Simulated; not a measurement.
A free-standing MoSi2N4-type monolayer of WSi2As4, relaxed with r2SCAN. In-plane lattice: a = 3.604 Å, b = 3.604 Å, γ = 120.0°; thickness between the outer nuclei 9.80 Å. W has 6 As at 2.55 Å; As has 1 Si at 2.33 Å and 3 W at 2.55 Å; Si has 4 As at 2.33–2.35 Å; As has 3 Si at 2.35 Å.

```
CELL_PARAMETERS angstrom
3.60426 0.00000 0.00000
-1.80213 3.12138 0.00000
0.00000 0.00000 43.63283
ATOMIC_POSITIONS crystal
W 0.00000 0.00000 0.29794
As 0.33333 0.66667 0.33185
As 0.33333 0.66667 0.26404
Si 0.33333 0.66667 0.38534
Si 0.33333 0.66667 0.21054
As 0.66667 0.33333 0.41023
As 0.66667 0.33333 0.18565
```
Two periodic directions, a and b.

3 runs of a plane-wave code on this cell differ in the functional (and in the settings that go with it). Levels are in eV from each run's valence top; v1 is the last filled band, c1 the first empty one.

Run A, mean stress +2.5 N/m (compression positive):
```tsv
point	v5	v3	v1	c1	c2	c3
Γ	-1.01	-0.93	-0.29	2.18	2.20	2.58
M	-2.62	-1.48	-0.94	1.25	1.25	1.35
K	-3.37	-2.06	0.00	0.48	1.08	2.09
```

Run B, mean stress -1.2 N/m (compression positive):
```tsv
point	v5	v3	v1	c1	c2	c3
Γ	-1.27	-1.18	-0.44	2.85	2.87	3.13
M	-2.98	-1.79	-1.22	1.70	1.71	1.80
K	-3.85	-2.42	0.00	0.73	1.57	2.56
```

Run C, mean stress 0.0 N/m (compression positive):
```tsv
point	v5	v3	v1	c1	c2	c3
Γ	-1.13	-1.04	-0.31	2.61	2.62	2.70
M	-2.74	-1.62	-1.09	1.47	1.48	1.55
K	-3.59	-2.22	0.00	0.55	1.26	2.29
```

Task: Match the runs to PBE, r2SCAN, HSE06.

Result: A is PBE, B is HSE06, C is r2SCAN. In order of the gap: PBE 0.48, r2SCAN 0.55, HSE06 0.73 eV. The stress vanishes for r2SCAN, which relaxed the cell.

No spin polarisation. The prototype was imposed, so other structures may be more stable.

No spin-orbit coupling is included; it can move band edges with weight on the heavy atoms by tenths of an eV.

The program warns that its thresholds are loose for a hybrid's stress.

The meshes of the hybrids are coarse, so their gaps aren't converged to the digits shown.

Wall-clock times with 7 atoms in the input: PBE band structure, 26 s; r2SCAN single point, 35 s; PBE relaxation, 2 min; r2SCAN relaxation, 2.5 min; HSE06 single point, 14 min. They ran on 4 threads of Arm Neoverse V1. Launch command: `dft run input.yaml --threads 4 --pin off --max-ram 5529MiB --backend cpu --events-out ev --progress --plain --runs-dir out`. This isn't a like-for-like benchmark. The hosts were shared, and the program was a development build.
